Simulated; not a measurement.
# Structure search: one Ca3BiN candidate

Theory: DFT PBE, scalar-relativistic, plane waves, PAW. Cutoff 420 eV, Gaussian smearing, Γ-centred meshes. Cell and atoms relax first on a coarse mesh, the cell is then made exact in the group found at 0.06 to 0.08 Å, and last on a converged mesh; the steps can't lower the symmetry of their start. No spin polarisation.

The cell of Ca3BiN is invented: species swapped into a database cell of Ba3PbO (Pm-3m, No. 221), with Ca on the Ba sites, Bi on the Pb sites and N on the O sites. The dimensions are guesses.

```
Ca Bi N
1.0
     5.02003    0.00000    0.00000
     0.00000    5.02003    0.00000
     0.00000    0.00000    5.02003
Ca Bi N
3 1 1
Direct
  0.50000 0.00000 0.50000
  0.00000 0.50000 0.50000
  0.50000 0.50000 0.00000
  0.00000 0.00000 0.00000
  0.50000 0.50000 0.50000
```

The zero of energy is the elements' standard structures at the same level (N₂ as a molecule); no fitted shifts are applied.

Task: Which structure results?

Result: The symmetry stays Pm-3m (No. 221). The end has the antiperovskite type. The volume per atom shrinks by 6.3 %, from 25.3 to 23.7 Å³. The shortest distance goes from 2.51 Å (Ca–N) to 2.46 Å (Ca–N). Conventional cell: a = 4.912 Å. Ca has 2 N at 2.46 Å, 4 Bi at 3.47 Å and 8 Ca at 3.47 Å; Bi has 12 Ca at 3.47 Å; around N lie 6 Ca at 2.46 Å.

```cif
data_structure
_symmetry_space_group_name_H-M 'P 1'
_symmetry_Int_Tables_number 1
_cell_length_a 4.9117
_cell_length_b 4.9117
_cell_length_c 4.9117
_cell_angle_alpha 90.000
_cell_angle_beta 90.000
_cell_angle_gamma 90.000
_cell_volume 118.49
loop_
_atom_site_label
_atom_site_type_symbol
_atom_site_fract_x
_atom_site_fract_y
_atom_site_fract_z
_atom_site_occupancy
Ca1 Ca 0.50000 0.00000 0.50000 1
Ca2 Ca 0.00000 0.50000 0.50000 1
Ca3 Ca 0.50000 0.50000 0.00000 1
Bi1 Bi 0.00000 0.00000 0.00000 1
N1 N 0.50000 0.50000 0.50000 1
```

Task: How does it come out in energy, and is it a metal?

Result: The formation energy is −1.023 eV/atom and the gap on the 8×8×8 mesh of the 5-atom cell is 0.39 eV.

It lies below the elements, which doesn't yet make it stable against other compounds or structures.

The last run used Gaussian smearing of 0.02 eV. Spin–orbit coupling, which can matter for Bi, is left out. Kohn–Sham gaps at this level usually fall short of measured ones. The missing spin–orbit coupling can work the other way here. Small gaps are read on the mesh alone, and bands can cross between its points. Symmetry constrained the relaxation, so the result can be a saddle point.

Timing: of two of the runs behind this (PBE cell relaxation; inputs of 5 atoms), the shorter needed 3.3 s of wall time and the longer 16 s, on one thread of Intel Xeon 6975P-C (Granite Rapids). Launch command: `dft run input.yaml --threads 1 --pin off --max-ram 2560MiB --backend cpu --events-out ev --progress --plain --runs-dir out`. The hosts were shared with other jobs. The program was a development build.
